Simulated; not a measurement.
The system is TiS.

```
Ti S
1.0
     3.24761    0.00000    0.00000
     0.00000    3.24761    0.00000
     0.00000    0.00000    3.24761
Ti S
1 1
Direct
  0.00000 0.00000 0.00000
  0.50000 0.50000 0.50000
```

The cell comes from a database or a generator and needn't be the stable form of this composition.

| Quantity | Value |
| --- | --- |
| Program | unnamed code |
| Task | relaxation of cell and atoms |
| Functional | revPBE |
| Dispersion | D3(BJ) |
| Potentials or basis | built-in PAW |
| Cutoff | 420 eV (not typed: the program's choice for these potentials) |
| k mesh | 8 × 8 × 8 |
| Occupations | fermi-dirac, width 0.05 eV |
| Spin | no spin polarisation |

At the start: volume 17.13 Å³/atom.

Where does the relaxation end?

It ends after 6 steps and the volume is 13.21 Å³/atom (-22.8 %); space group Pm-3m (No. 221, to 0.05 Å).

The path:
```csv
step,energy change (eV),largest force (eV/Å),volume (Å³)
1,0.0000,0.0000,34.25
2,-0.5840,0.0000,29.48
3,-0.7027,0.0000,25.26
4,-0.7306,0.0000,26.48
5,-0.7307,0.0000,26.43
6,-0.7289,0.0000,26.43
```

Final structure:
```yaml
crystal:
  lattice:
    - [2.97865, 0.00000, 0.00000]
    - [0.00000, 2.97865, 0.00000]
    - [0.00000, 0.00000, 2.97865]
  atoms:
    - { symbol: Ti, position: [0.00000, 0.00000, 0.00000] }
    - { symbol: S, position: [0.50000, 0.50000, 0.50000] }
```

Caveat: the volume moved by over 15 %; the plane-wave basis is chosen anew once the cell has moved, so the energies of steps on either side of that aren't comparable; pairwise dispersion overbinds metals, which lowers pressure and volume; the PAW data sets come from PBE, with cores solved anew for the run's functional, which leaves a small shift of forces and pressure.

The revPBE+D3(BJ) cell relaxation behind this (2 atoms in its input) took 11 s of wall time on 2 threads of Intel Xeon at 2.5 GHz (Skylake/Cascade Lake), with a peak memory of 0.34 GiB. Command: `dft run input.yaml --threads 2 --pin off --max-ram 5632MiB --backend cpu --events-out ev --progress --plain --runs-dir out`. The host was shared, so the time is rough. The program was a development build.
